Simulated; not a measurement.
The calculation used DFT PBE, scalar-relativistic, plane waves, PAW. Cutoff 420 eV, Γ-centred meshes of about 0.25 Å⁻¹ or finer for metals and 0.3 Å⁻¹ for insulators (2π included), Gaussian smearing. No spin polarisation.

This relaxed Sn3Se2 cell comes from a structure search over trial cells.

```xyz
10
Lattice="4.2821 0.0000 0.0000 0.0000 4.2821 0.0000 0.0000 0.0000 15.5644" Properties=species:S:1:pos:R:3 pbc="T T T"
Sn    0.0000    2.1410    6.1327
Sn    0.0000    2.1410   12.3476
Sn    2.1410    0.0000    9.4317
Sn    2.1410    0.0000    3.2168
Sn    2.1410    2.1410    0.0000
Sn    0.0000    0.0000    0.0000
Se    0.0000    2.1410    9.5126
Se    0.0000    2.1410    3.3251
Se    2.1410    0.0000    6.0517
Se    2.1410    0.0000   12.2393
```

Wave vectors count in units of this cell's reciprocal vectors.

Question: Is it a true minimum?

Answer: No. The phonons at Γ go imaginary, to 52i cm⁻¹ at q = (0.00, 0.00, 0.00). (Phonon run: 8×8×4 k mesh, Gaussian smearing of 0.10 eV.) With atoms moved at random and symmetry off, it falls by 53 meV/atom into Cm (No. 8). Conventional cell: a = 31.514 Å, b = 4.262 Å, c = 4.273 Å, β = 96.8°. Sn on its first site has 5 Se at 2.84–3.05 Å and 1 Se at 3.30 Å; Sn on its second site has 5 Se at 2.90–3.03 Å and 1 Sn at 3.34 Å; Sn on its third site is surrounded by 6 Se at 2.87–3.20 Å; Se on its first site is surrounded by 5 Sn at 2.90–3.06 Å and 1 Sn at 3.30 Å; 6 more sites not described.

```xyz
10
Lattice="15.7571 -2.1311 0.0000 15.7571 2.1311 0.0000 -0.5028 0.0000 4.2429" Properties=species:S:1:pos:R:3 pbc="T T T"
Sn   31.2664    0.0000    1.7235
Sn    5.8986    0.0000    2.5139
Sn   18.2803    0.0000    4.2246
Sn   12.2461    0.0000    3.3491
Sn    9.2139    0.0000    2.9052
Sn   24.7114    0.0000    0.7197
Se    3.0224    0.0000    2.1826
Se   28.4465    0.0000    1.4063
Se   15.4332    0.0000    3.9005
Se   21.9503    0.0000    0.4109
```

No dispersion correction is applied, so the spacing and binding between layers, chains or molecules are poorly described. Phonons of metals hang on the k mesh and the smearing.

Wall-clock times, where recorded: PBE cell relaxation (2 runs, 10 atoms), 6.9 to 12 min each on 1 to 4 threads; PBE phonon run, 20 min on 3 threads. They ran on Arm Neoverse V1. Launch command of the longest: `dft run input.yaml --threads 3 --pin off --max-ram 7680MiB --backend cpu --events-out ev --progress --plain --runs-dir out`. Each time covers all that its run computed. The hosts were shared, so the times are rough. The program was a development build.
